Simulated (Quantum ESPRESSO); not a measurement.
# TePb (Fm-3m): phonons against volume, part 3 of 8

Which modes of TePb drive its thermal expansion?

Quantum ESPRESSO 7.5; DFT LDA, scalar-relativistic, plane waves, GBRV ultrasoft pseudopotentials.

So far. Step 2 (A first coarse run): The start is under -1.9 GPa at this level and looks like an insulator or semiconductor on this mesh. Step 3 (Relaxation): After the last step pw.x solved the final cell once more on a basis chosen for it, which moves the energy without moving the atoms.

### 4. Ground state at this cell

A tight ground state at this cell gives the energy of this member; its pressure is the stress at this cutoff, which can carry an offset from the finite basis.

Contents of scf.in:

```
&control
   calculation = 'scf'
   prefix = 'x'
   outdir = './tmp'
   pseudo_dir = './pseudo'
   tprnfor = .true.
   tstress = .true.
/
&system
   ibrav = 0
   nat = 2
   ntyp = 2
   ecutwfc = 30.0
   ecutrho = 180.0
   occupations = 'fixed'
   nbnd = 12
/
&electrons
   conv_thr = 1.0d-12
   mixing_beta = 0.7
   electron_maxstep = 100
/
ATOMIC_SPECIES
 Te    127.6000  Te.upf
 Pb    207.2000  Pb.upf
CELL_PARAMETERS angstrom
     0.000000000    3.186240470    3.186240470
     3.186240470    0.000000000    3.186240470
     3.186240470    3.186240470    0.000000000
ATOMIC_POSITIONS crystal
 Te     0.500000000   0.500000000   0.500000000
 Pb     0.000000000   0.000000000   0.000000000
K_POINTS automatic
 8 8 8 0 0 0
```

Launch:

```sh
$ OMP_NUM_THREADS=1 mpirun -n 8 pw.x -nk 8 -in scf.in > scf.out
```

What it wrote:

```text
[banner, memory and clock lines left out]
Program PWSCF v.7.5

     Message from routine setup:
     using ibrav=0 with symmetry is DISCOURAGED, use correct ibrav instead

     G-vector sticks info

     bravais-lattice index     =            0
     lattice parameter (alat)  =       8.5152  a.u.
     unit-cell volume          =     436.5784 (a.u.)^3
     number of atoms/cell      =            2
     number of atomic types    =            2
     number of electrons       =        20.00
     number of Kohn-Sham states=           12
     kinetic-energy cutoff     =      30.0000  Ry
     charge density cutoff     =     180.0000  Ry
     scf convergence threshold =      1.0E-12
     mixing beta               =       0.7000
     number of iterations used =            8  plain     mixing
     Exchange-correlation= SLA  PZ   NOGX NOGC
                           (   1   1   0   0   0   0   0)

     celldm(1)=   8.515152  celldm(2)=   0.000000  celldm(3)=   0.000000
     celldm(4)=   0.000000  celldm(5)=   0.000000  celldm(6)=   0.000000

     crystal axes: (cart. coord. in units of alat)
               a(1) = (   0.000000   0.707107   0.707107 )
               a(2) = (   0.707107   0.000000   0.707107 )
               a(3) = (   0.707107   0.707107   0.000000 )

     reciprocal axes: (cart. coord. in units 2 pi/alat)
               b(1) = ( -0.707107  0.707107  0.707107 )
               b(2) = (  0.707107 -0.707107  0.707107 )
               b(3) = (  0.707107  0.707107 -0.707107 )

     PseudoPot. # 1 for Te read from file:
     ./pseudo/Te.upf
     Pseudo is Ultrasoft + core correction, Zval =  6.0
     Using radial grid of  891 points,  5 beta functions with:
                l(1) =   0
                l(2) =   0
                l(3) =   1
                l(4) =   1
                l(5) =   2
     Q(r) pseudized with  6 coefficients,  rinner =    1.800   1.800   1.800
                                                       1.800   1.800

     PseudoPot. # 2 for Pb read from file:
     ./pseudo/Pb.upf
     Pseudo is Ultrasoft + core correction, Zval = 14.0
     Using radial grid of  899 points,  6 beta functions with:
                l(1) =   0
                l(2) =   0
                l(3) =   1
                l(4) =   1
                l(5) =   2
                l(6) =   2
     Q(r) pseudized with  6 coefficients,  rinner =    1.000   1.000   1.000
                                                       1.000   1.000

     atomic species   valence    mass     pseudopotential
     Te                6.00   127.60000     Te( 1.00)
     Pb               14.00   207.20000     Pb( 1.00)

     48 Sym. Ops., with inversion, found

   Cartesian axes

     site n.     atom                  positions (alat units)
         1        Te     tau(   1) = (   0.7071068   0.7071068   0.7071068  )
         2        Pb     tau(   2) = (   0.0000000   0.0000000   0.0000000  )

     number of k points=    29
                       cart. coord. in units 2pi/alat
        k(    1) = (   0.0000000   0.0000000   0.0000000), wk =   0.0039062
        k(    2) = (   0.0883883   0.0883883  -0.0883883), wk =   0.0312500
        k(    3) = (   0.1767767   0.1767767  -0.1767767), wk =   0.0312500
        k(    4) = (   0.2651650   0.2651650  -0.2651650), wk =   0.0312500
        k(    5) = (  -0.3535534  -0.3535534   0.3535534), wk =   0.0156250
        k(    6) = (   0.1767767   0.0000000   0.0000000), wk =   0.0234375
        k(    7) = (   0.2651650   0.0883883  -0.0883883), wk =   0.0937500
        k(    8) = (   0.3535534   0.1767767  -0.1767767), wk =   0.0937500
        k(    9) = (  -0.2651650  -0.4419417   0.4419417), wk =   0.0937500
        k(   10) = (  -0.1767767  -0.3535534   0.3535534), wk =   0.0937500
        k(   11) = (  -0.0883883  -0.2651650   0.2651650), wk =   0.0937500
        k(   12) = (   0.0000000  -0.1767767   0.1767767), wk =   0.0468750
        k(   13) = (   0.3535534   0.0000000   0.0000000), wk =   0.0234375
        k(   14) = (   0.4419417   0.0883883  -0.0883883), wk =   0.0937500
        k(   15) = (  -0.1767767  -0.5303301   0.5303301), wk =   0.0937500
        k(   16) = (  -0.0883883  -0.4419417   0.4419417), wk =   0.0937500
[...]
k(   22) = (   0.3535534   0.1767767   0.0000000), wk =   0.0937500
        k(   23) = (  -0.2651650  -0.4419417   0.6187184), wk =   0.1875000
        k(   24) = (  -0.1767767  -0.3535534   0.5303301), wk =   0.0937500
        k(   25) = (  -0.1767767  -0.5303301   0.7071068), wk =   0.0937500
        k(   26) = (  -0.0883883  -0.4419417   0.6187184), wk =   0.1875000
        k(   27) = (   0.0000000  -0.3535534   0.5303301), wk =   0.0937500
        k(   28) = (  -0.7071068   0.1767767  -0.0000000), wk =   0.0468750
        k(   29) = (  -0.7071068   0.3535534   0.0000000), wk =   0.0234375

     Dense  grid:    17933 G-vectors     FFT dimensions: (  40,  40,  40)

     Smooth grid:     9721 G-vectors     FFT dimensions: (  30,  30,  30)

     Check: negative core charge=   -0.000002

     Initial potential from superposition of free atoms

     starting charge      19.9980, renormalised to      20.0000

     negative rho (up, down):  1.706E-02 0.000E+00
     Starting wfcs are   13 randomized atomic wfcs

     per-process dynamical memory:    19.0 Mb

     Self-consistent Calculation

     iteration #  1     ecut=    30.00 Ry     beta= 0.70
     Davidson diagonalization with overlap
     ethr =  1.00E-02,  avg # of iterations =  2.3

     Threshold (ethr) on eigenvalues was too large:
     Diagonalizing with lowered threshold

     Davidson diagonalization with overlap
     ethr =  1.40E-04,  avg # of iterations =  2.8

     negative rho (up, down):  1.643E-02 0.000E+00

     total energy              =    -190.61337171 Ry
     estimated scf accuracy    <       0.02719962 Ry

     iteration #  2     ecut=    30.00 Ry     beta= 0.70
     Davidson diagonalization with overlap
     ethr =  1.36E-04,  avg # of iterations =  2.6

     negative rho (up, down):  1.674E-02 0.000E+00

     total energy              =    -190.62090284 Ry
     estimated scf accuracy    <       0.01207310 Ry

     iteration #  3     ecut=    30.00 Ry     beta= 0.70
     Davidson diagonalization with overlap
     ethr =  6.04E-05,  avg # of iterations =  2.2

     negative rho (up, down):  1.673E-02 0.000E+00

     total energy              =    -190.62353418 Ry
     estimated scf accuracy    <       0.00010685 Ry

     iteration #  4     ecut=    30.00 Ry     beta= 0.70
     Davidson diagonalization with overlap
     ethr =  5.34E-07,  avg # of iterations =  7.8

     negative rho (up, down):  1.679E-02 0.000E+00
[...]
total energy              =    -190.62363262 Ry
     estimated scf accuracy    <          8.6E-10 Ry

     iteration #  8     ecut=    30.00 Ry     beta= 0.70
     Davidson diagonalization with overlap
     c_bands:  5 eigenvalues not converged
     c_bands:  1 eigenvalues not converged
     c_bands:  2 eigenvalues not converged
     c_bands:  3 eigenvalues not converged
     ethr =  4.30E-12,  avg # of iterations = 31.7

     negative rho (up, down):  1.687E-02 0.000E+00

     total energy              =    -190.62363273 Ry
     estimated scf accuracy    <          3.5E-09 Ry

     iteration #  9     ecut=    30.00 Ry     beta= 0.70
     Davidson diagonalization with overlap
     ethr =  4.30E-12,  avg # of iterations =  5.8

     negative rho (up, down):  1.687E-02 0.000E+00

     total energy              =    -190.62363273 Ry
     estimated scf accuracy    <          1.2E-09 Ry

     iteration # 10     ecut=    30.00 Ry     beta= 0.70
     Davidson diagonalization with overlap
     ethr =  4.30E-12,  avg # of iterations =  7.6

     negative rho (up, down):  1.687E-02 0.000E+00

     total energy              =    -190.62363273 Ry
     estimated scf accuracy    <          1.9E-09 Ry

     iteration # 11     ecut=    30.00 Ry     beta= 0.70
     Davidson diagonalization with overlap
     ethr =  4.30E-12,  avg # of iterations =  2.0

     negative rho (up, down):  1.687E-02 0.000E+00

     total energy              =    -190.62363273 Ry
     estimated scf accuracy    <          1.8E-10 Ry

     iteration # 12     ecut=    30.00 Ry     beta= 0.70
     Davidson diagonalization with overlap
     ethr =  8.95E-13,  avg # of iterations =  5.9

     negative rho (up, down):  1.687E-02 0.000E+00

     total energy              =    -190.62363273 Ry
     estimated scf accuracy    <          3.9E-12 Ry

     iteration # 13     ecut=    30.00 Ry     beta= 0.70
     Davidson diagonalization with overlap
     ethr =  1.00E-13,  avg # of iterations =  3.3

     negative rho (up, down):  1.687E-02 0.000E+00

     End of self-consistent calculation

          k = 0.0000 0.0000 0.0000 (  1243 PWs)   bands (ev):

    -8.9462  -8.9462  -8.9295  -8.9295  -8.9295  -4.6854   2.1059   6.2607
     6.2607   6.2607  11.8796  11.8796

          k = 0.0884 0.0884-0.0884 (  1218 PWs)   bands (ev):

    -8.9482  -8.9482  -8.9290  -8.9269  -8.9269  -4.5438   1.6229   6.3020
     6.3020   6.5332  11.0325  11.2134

          k = 0.1768 0.1768-0.1768 (  1227 PWs)   bands (ev):

    -8.9540  -8.9540  -8.9281  -8.9195  -8.9195  -4.1352   0.5586   6.4334
     6.4334   7.0180   9.7870  10.0973

          k = 0.2652 0.2652-0.2652 (  1209 PWs)   bands (ev):

    -8.9602  -8.9602  -8.9272  -8.9115  -8.9115  -3.5408  -0.5595   6.6375
     6.6375   7.4468   8.8002   9.1912

          k =-0.3536-0.3536 0.3536 (  1194 PWs)   bands (ev):

    -8.9629  -8.9629  -8.9269  -8.9081  -8.9081  -3.1447  -1.1482   6.7636
     6.7636   7.7541   8.2831   8.8178

          k = 0.1768 0.0000 0.0000 (  1219 PWs)   bands (ev):

    -8.9536  -8.9442  -8.9313  -8.9251  -8.9251  -4.4964   1.5573   5.9812
     5.9812   7.1410   9.8904  11.8892

          k = 0.2652 0.0884-0.0884 (  1225 PWs)   bands (ev):

    -8.9622  -8.9457  -8.9313  -8.9201  -8.9183  -4.1768   0.8376   5.8253
     5.9086   7.2747   9.2541  11.2699

          k = 0.3536 0.1768-0.1768 (  1205 PWs)   bands (ev):

    -8.9694  -8.9519  -8.9284  -8.9150  -8.9103  -3.6395  -0.1751   5.8966
     6.0052   6.6927   9.4689  10.4320

          k =-0.2652-0.4419 0.4419 (  1209 PWs)   bands (ev):

    -8.9712  -8.9581  -8.9254  -8.9114  -8.9070  -3.1175  -0.9718   5.6969
     6.2021   6.7114   9.3376   9.6364

          k =-0.1768-0.3536 0.3536 (  1204 PWs)   bands (ev):

    -8.9664  -8.9605  -8.9249  -8.9109  -8.9104  -3.2540  -0.7974   5.3449
     6.6423   7.2210   8.8772   9.1044

          k =-0.0884-0.2652 0.2652 (  1212 PWs)   bands (ev):

    -8.9584  -8.9575  -8.9267  -8.9178  -8.9143  -3.8353   0.1082   5.3187
     6.8754   7.5698   8.8724   9.1955

          k = 0.0000-0.1768 0.1768 (  1229 PWs)   bands (ev):

    -8.9535  -8.9497  -8.9288  -8.9245  -8.9208  -4.3126   1.0447   5.6769
     6.6719   7.1439   9.8140  10.0498

          k = 0.3536 0.0000 0.0000 (  1198 PWs)   bands (ev):

    -8.9779  -8.9393  -8.9358  -8.9140  -8.9140  -3.9569   0.7486   5.3963
     5.3963   6.1820  10.3202  11.6107

          k = 0.4419 0.0884-0.0884 (  1223 PWs)   bands (ev):

    -8.9906  -8.9406  -8.9355  -8.9092  -8.9072  -3.5231   0.1972   5.0140
     5.2507   5.4063  11.2490  11.5709

          k =-0.1768-0.5303 0.5303 (  1217 PWs)   bands (ev):

    -8.9931  -8.9468  -8.9299  -8.9091  -8.9038  -3.0306  -0.5185   4.2990
     5.4207   5.6904  10.8792  11.1398

          k =-0.0884-0.4419 0.4419 (  1200 PWs)   bands (ev):

    -8.9845  -8.9535  -8.9219  -8.9137  -8.9066  -2.9102  -0.7933   4.0518
     5.8893   6.2523  10.1623  10.2111

          k = 0.0000-0.3536 0.3536 (  1203 PWs)   bands (ev):

[...]
k = 0.5303-0.0000 0.0000 (  1218 PWs)   bands (ev):

[...]
k =-0.0884-0.6187 0.6187 (  1209 PWs)   bands (ev):

[...]
k = 0.0000-0.5303 0.5303 (  1214 PWs)   bands (ev):

[...]
k =-0.7071 0.0000 0.0000 (  1234 PWs)   bands (ev):

[...]
k = 0.3536 0.1768 0.0000 (  1216 PWs)   bands (ev):

    -8.9727  -8.9470  -8.9310  -8.9143  -8.9131  -3.7914   0.2741   5.0578
     6.1371   6.5857   9.8645  10.4134

          k =-0.2652-0.4419 0.6187 (  1212 PWs)   bands (ev):

    -8.9799  -8.9519  -8.9265  -8.9127  -8.9076  -3.2557  -0.4559   4.6941
     5.4164   6.9510   9.3290  10.8168

          k =-0.1768-0.3536 0.5303 (  1208 PWs)   bands (ev):

    -8.9823  -8.9545  -8.9222  -8.9150  -8.9049  -2.9271  -0.8700   4.7351
     4.9559   7.2282   8.9101  11.2792

          k =-0.1768-0.5303 0.7071 (  1210 PWs)   bands (ev):

    -9.0013  -8.9414  -8.9344  -8.9067  -8.9026  -3.1164  -0.1293   4.1205
     4.5450   5.9125  10.9790  11.6199

          k =-0.0884-0.4419 0.6187 (  1208 PWs)   bands (ev):

    -9.0006  -8.9465  -8.9276  -8.9118  -8.9001  -2.7872  -0.5233   3.6723
     4.3343   6.6433   9.9565  12.1905

          k = 0.0000-0.3536 0.5303 (  1203 PWs)   bands (ev):

    -8.9912  -8.9510  -8.9201  -8.9183  -8.9028  -2.8569  -0.6387   3.8590
     4.6566   7.2318   9.1467  11.8994

          k =-0.7071 0.1768-0.0000 (  1200 PWs)   bands (ev):

    -9.0153  -8.9387  -8.9358  -8.9043  -8.8975  -2.7751  -0.1482   3.1123
     4.3541   5.7246  11.4317  11.4727

          k =-0.7071 0.3536 0.0000 (  1216 PWs)   bands (ev):

    -9.0026  -8.9473  -8.9204  -8.9204  -8.8975  -2.6810  -0.5039   3.6621
     3.6621   7.3408   9.2890  12.9107

     highest occupied, lowest unoccupied level (ev):     7.7541    8.2831

!    total energy              =    -190.62363273 Ry
     estimated scf accuracy    <          3.3E-13 Ry

     The total energy is the sum of the following terms:
     one-electron contribution =     -43.95638696 Ry
     hartree contribution      =      34.42801433 Ry
     xc contribution           =     -77.56279920 Ry
     ewald contribution        =    -103.53246090 Ry

     convergence has been achieved in  13 iterations

     negative rho (up, down):  1.687E-02 0.000E+00

     Forces acting on atoms (cartesian axes, Ry/au):

     atom    1 type  1   force =    -0.00000000    0.00000000   -0.00000000
     atom    2 type  2   force =     0.00000000    0.00000000   -0.00000000

     Total force =     0.000000     Total SCF correction =     0.000000

     Computing stress (Cartesian axis) and pressure

     negative rho (up, down):  1.687E-02 0.000E+00
          total   stress  (Ry/bohr**3)                   (kbar)     P=        0.08
   0.00000057   0.00000000  -0.00000000            0.08        0.00       -0.00
   0.00000000   0.00000057  -0.00000000            0.00        0.08       -0.00
  -0.00000000  -0.00000000   0.00000057           -0.00       -0.00        0.08

     XML data file, charge density, pseudopotentials, collected wavefunctions
```

Run time: 6.1 s. Hardware: 8 MPI ranks of Arm Neoverse N1, shared host.

On a basis chosen for the relaxed cell the pressure is 0.008 GPa, small enough for phonons.

(Part 3 of 8 ends here.)

[Logs are printed without paths, hosts, clocks, repeated set-up lines and the standing remarks that a program may print on its own settings, such as how far it seeks lower states.]

[Hosts, paths, dates, database ids (printed as entryN), source tags and the programs' standing remarks are cut or masked in the printed files.]

[A step with changed settings may run another functional than the one named; its input shows which.]

[Of the runs on displaced cells, only some may be shown.]
